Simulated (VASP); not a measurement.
Input of a VASP 6.6.1 run:

The input INCAR:

```
SYSTEM = CoSi2
ALGO = Normal
DIPOL = 0.5 0.5 0.500
EDIFF = 1E-7
ENCUT = 520
GGA = PE
IDIPOL = 3
ISIF = 2
ISMEAR = 1
KPAR = 2
LASPH = .True.
LCHARG = .True.
LDIPOL = .True.
LREAL = .False.
LVACPOTAV = .True.
LVHAR = .True.
LWAVE = .False.
NELM = 100
PREC = Accurate
SIGMA = 0.1
```

File KPOINTS:

```
k-points
0
Gamma
  3 3 1
  0 0 0
```

Contents of POSCAR:

```
CoSi2                                   
1.0
    3.8668983000      0.0000000000      0.0000000000
   -1.9334491000      3.3488322000      0.0000000000
    0.0000000000      0.0000000000     30.4797357100
  Si              Co            
     4     2
Direct
     0.6666669999999968    0.3333330000000032    0.4291145275154664
     0.0000000000000000    0.0000000000000000    0.4748336436539997
     0.3333340000000007    0.6666659999999993    0.5251663563460003
     0.6666669999999968    0.3333330000000032    0.5708854724845336
     0.3333340000000007    0.6666659999999993    0.4498849619612548
     0.0000000000000000    0.0000000000000000    0.5501150380387452
```

Potentials or basis: VASP PAW PBE potentials, release 64 (Si, Co).

Command:

```sh
$ cat potpaw_PBE.64/Si/POTCAR potpaw_PBE.64/Co/POTCAR > POTCAR
$ mpirun -np 2 vasp_std > vasp.out
```

(1) What does it give for the work function of the upper face?

(2) Estimate the work function of the lower face.

(3) Estimate the band gap on the k mesh.

(4) What does it give for the largest force?

## Answers

(1) 5.06 eV.

(2) 5.06 eV.

(3) none (metal or under the smearing width).

(4) 0.567 eV/Å.

Caveat: the k mesh is coarse (spacing up to 0.63 Å⁻¹), so the values aren't converged.

Run time: the VASP run behind this took 49 s (wall time) on 2 MPI ranks of AMD EPYC 9R14 (Zen 4). The host was shared with other jobs.
